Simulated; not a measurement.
A plane-wave DFT run (scalar-relativistic PAW potentials unless the input names others): input and command.

```yaml
crystal:
  lattice:
    - [6.2551755603, 0.0, 0.0]
    - [0.0, 6.2551755603, 0.0]
    - [0.0, 0.0, 3.3144692633]
  atoms:
    - { symbol: S, position: [0.0, 0.0, 0.0] }
    - { symbol: S, position: [0.5, 0.5, 0.5] }
    - { symbol: Au, position: [0.2763284287, 0.2763284287, 0.0] }
    - { symbol: Au, position: [0.2236715713, 0.7763284287, 0.5] }
    - { symbol: Au, position: [0.7236715713, 0.7236715713, 0.0] }
    - { symbol: Au, position: [0.7763284287, 0.2236715713, 0.5] }
basis:
  ecutwfc: 420
kpoints:
  mp_grid: { grid: [6, 6, 12] }
hamiltonian:
  xc: pbe
scf:
  max_iter: 60
output:
  forces: true
  eigenvalues: true
  stress: true
```

```bash
dft run input.yaml --threads 1 --pin off --max-ram 2560MiB --backend cpu --events-out ev --progress --plain --runs-dir out
```

Problem. Will this input run?

Solution. The program refuses it, because of no occupation method (scf.occupations: {"method": "gaussian", "width": 0.1} → not typed). With the sound run's settings it is accepted.

Abridged log:
```
Error: YAML parse error: `scf.occupations.method` is required: fixed only where the cell keeps a band gap throughout the run, explicit beside scf.occupations.values (under evaluate: without them), else a smearing such as fermi_dirac (scf.occupations.width is optional; its entry in the input reference gives the default)
```